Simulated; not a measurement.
Theory: DFT PBE, scalar-relativistic, plane waves, PAW. All cells share a 420 eV cutoff and Γ-centred k meshes spaced at most about 0.3 Å⁻¹ (about 0.25 or finer for metals, 2π included). No spin polarisation.

All energies are static (0 K, no zero-point motion).

Two relaxed structures of In3Te5:

A.

```
CELL_PARAMETERS angstrom
6.60238 0.00000 0.00000
0.00000 6.60238 0.00000
0.00000 0.00000 6.15803
ATOMIC_POSITIONS crystal
In 0.00000 0.00000 0.00000
In 0.50000 0.00000 0.50000
In 0.00000 0.50000 0.50000
Te 0.31030 0.31030 0.83742
Te 0.68970 0.68970 0.83742
Te 0.31030 0.68970 0.16259
Te 0.68970 0.31030 0.16259
Te 0.00000 0.00000 0.50000
```

B.

```
CELL_PARAMETERS angstrom
6.32493 0.00000 0.00000
0.00000 6.32493 0.00000
0.00000 0.00000 6.32493
ATOMIC_POSITIONS crystal
In 0.50000 0.00000 0.00000
In 0.00000 0.50000 0.00000
In 0.00000 0.00000 0.50000
Te 0.00000 0.50000 0.50000
Te 0.50000 0.00000 0.50000
Te 0.50000 0.50000 0.00000
Te 0.00000 0.00000 0.00000
Te 0.50000 0.50000 0.50000
```

Question: Which form is favoured at zero pressure, and by what margin per atom?

Answer: B is lower, by 150 meV/atom. A has space group P-42m (No. 111), 33.6 Å³/atom and no gap on its mesh; B has space group Pm-3m (No. 221), 31.6 Å³/atom and no gap. Counting Te atoms around In (those within 1.25 times the shortest such distance or 1.15 times the sum of covalent radii), A and B both have In 6. The denser one is the lower, and pressure would at first widen the difference. Both come from invented guesses.

These runs have no spin–orbit coupling, which can matter for Te. In P-42m, Pm-3m an odd number of electrons in the primitive cell allows no gap without spin; a larger cell or a magnetic state could open one. Cells relaxed within their symmetry can be saddle points.
